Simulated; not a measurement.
Computed with an electronic-structure code, DFT PBE, scalar-relativistic, plane waves, PAW. Settings: cutoff 420 eV, Γ-centred meshes spaced at most about 0.3 Å⁻¹, and about 0.25 Å⁻¹ or finer for metals (2π included), Gaussian smearing. No spin polarisation in the final relaxations.

Temperature and zero-point effects are left out. All come from trial cells, and lower structures may exist.

Question: Which of these relaxed structures of GaSe2 is the lowest in energy?
A.

Space group Fm-3m (No. 225). a = 6.500 Å, b = 6.500 Å, c = 6.500 Å, α = 90.00°, β = 90.00°, γ = 90.00°
```json
{"atom": "Ga", "site": "4a", "symmetry": "m-3m", "x": "0.0000", "y": "0.0000", "z": "0.0000"}
{"atom": "Se", "site": "8c", "symmetry": "-43m", "x": "0.2500", "y": "0.2500", "z": "0.7500"}
```

B.

Space group F-43m (No. 216). a = 6.677 Å, b = 6.677 Å, c = 6.677 Å, α = 90.00°, β = 90.00°, γ = 90.00°
```tsv
atom	site	symmetry	x	y	z
Ga	4b	-43m	0.5000	0.0000	0.0000
Se	4a	-43m	0.0000	0.0000	0.0000
Se	4c	-43m	0.2500	0.2500	0.2500
```

C.

Space group P-6m2 (No. 187). a = 3.584 Å, b = 3.584 Å, c = 10.417 Å, α = 90.00°, β = 90.00°, γ = 120.00°
```tsv
atom	site	symmetry	x	y	z
Ga	1a	-6m2	0.0000	0.0000	0.0000
Se	2h	3m.	0.3333	0.6667	0.1540
```

D.

Space group P-3m1 (No. 164). a = 3.503 Å, b = 3.503 Å, c = 7.466 Å, α = 90.00°, β = 90.00°, γ = 120.00°
```tsv
atom	site	symmetry	x	y	z
Ga	1a	-3m.	0.0000	0.0000	0.0000
Se	2d	3m.	0.3333	0.6667	0.2167
```

Answer: D. It has space group P-3m1 (No. 164); the next, C, with space group P-6m2 (No. 187), lies 184 meV/atom higher. Counting Se atoms around Ga (those within 1.25 times the shortest such distance or 1.15 times the sum of covalent radii, 1.27 where that leaves under three), the lowest and the next both have Ga 6.

Weakly bound directions are ill-defined at this level, which has no dispersion term (P-3m1, P-6m2), and this can change margins and order among such cells. In P-3m1, P-6m2, Fm-3m, F-43m an odd number of electrons in the primitive cell allows no gap without spin; a larger cell or a magnetic state could open one. A magnetic state wasn't ruled out in cells without spin, among them P-3m1, P-6m2, Fm-3m. Cells relaxed within their symmetry can be saddle points. Some candidate types were left out of the draw beforehand, so a known form may be missing.

Time and hardware: 4 of the runs behind this (PBE cell relaxation; inputs of 3 atoms) needed 60 s to 13 min of wall time each, on one thread of Intel Xeon at 2.5 GHz (Skylake/Cascade Lake). Launch command: `dft run input.yaml --threads 1 --pin off --max-ram 2560MiB --backend cpu --events-out ev --progress --plain --runs-dir out`. The hosts were shared, so the times are rough. The program was a development build.
